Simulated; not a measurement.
Computed with DFT PBE, scalar-relativistic, plane waves, PAW. All cells share a 420 eV cutoff and Γ-centred k meshes spaced about 0.3 Å⁻¹ or finer (0.25 for metals, 2π included). No spin polarisation.

Temperature and zero-point effects are left out.

Two relaxed structures of Al2In3:

A.

```yaml
crystal:
  lattice:
    - [7.71988, 0.00000, 0.00000]
    - [0.00000, 7.71988, 0.00000]
    - [0.00000, 0.00000, 3.99188]
  atoms:
    - { symbol: Al, position: [0.12344, 0.62343, 0.00000] }
    - { symbol: Al, position: [0.87657, 0.37656, 0.00000] }
    - { symbol: Al, position: [0.62343, 0.87657, 0.00000] }
    - { symbol: Al, position: [0.37656, 0.12344, 0.00000] }
    - { symbol: In, position: [0.50000, 0.50000, 0.00000] }
    - { symbol: In, position: [0.00000, 0.00000, 0.00000] }
    - { symbol: In, position: [0.67824, 0.17824, 0.50000] }
    - { symbol: In, position: [0.32176, 0.82176, 0.50000] }
    - { symbol: In, position: [0.17824, 0.32176, 0.50000] }
    - { symbol: In, position: [0.82176, 0.67824, 0.50000] }
```

B.

```yaml
crystal:
  lattice:
    - [3.93231, 0.00000, 0.00000]
    - [0.00000, 3.93231, 0.00000]
    - [0.00000, 0.00000, 8.90888]
  atoms:
    - { symbol: Al, position: [0.50000, 0.00000, 0.59654] }
    - { symbol: Al, position: [0.00000, 0.50000, 0.59654] }
    - { symbol: In, position: [0.50000, 0.50000, 0.17766] }
    - { symbol: In, position: [0.50000, 0.50000, 0.84246] }
    - { symbol: In, position: [0.00000, 0.00000, 0.34470] }
```

Problem. Which would you expect to be lower, and how large is the difference?

Solution. A is lower, by 44 meV/atom. A has space group P4/mbm (No. 127), 23.8 Å³/atom and no gap on its mesh; B has space group P4mm (No. 99), 27.6 Å³/atom and no gap. Counting all near atoms (those within 1.25 times the shortest distance at each site; a plus sign parts nearer from farther groups; a slash parts the counts of unlike sites), A has Al 9, In 6+4/4+8 and B has Al 8, In 5/8. The denser one is the lower, and pressure would at first widen the difference. Even the lower one lies +0.14 eV/atom against the reference forms of the elements (uncorrected), so neither is stable at this level. Both come from trial cells of a structure search, whose lowest cell (P4_2/mnm, 23.6 Å³/atom) lies 15 meV/atom below the lower of the two.

A has imaginary phonons (to 33i cm⁻¹ on its k mesh, which matters in a metal), so it may be a saddle point. Other cells relaxed within their symmetry can be saddle points. Some types were kept out of the candidates beforehand, so the set may lack a known form.

Wall-clock times, where recorded: PBE cell relaxation (3 runs, 5 to 20 atoms), 40 to 73 s each on 1 to 4 threads; PBE phonon run, 5 min on 3 threads. They ran on Arm Neoverse V2. Launch command of the longest: `dft run input.yaml --threads 3 --pin off --max-ram 7680MiB --backend cpu --events-out ev --progress --plain --runs-dir out`. Each time covers all that its run computed. The hosts were shared, and the program was a development build.
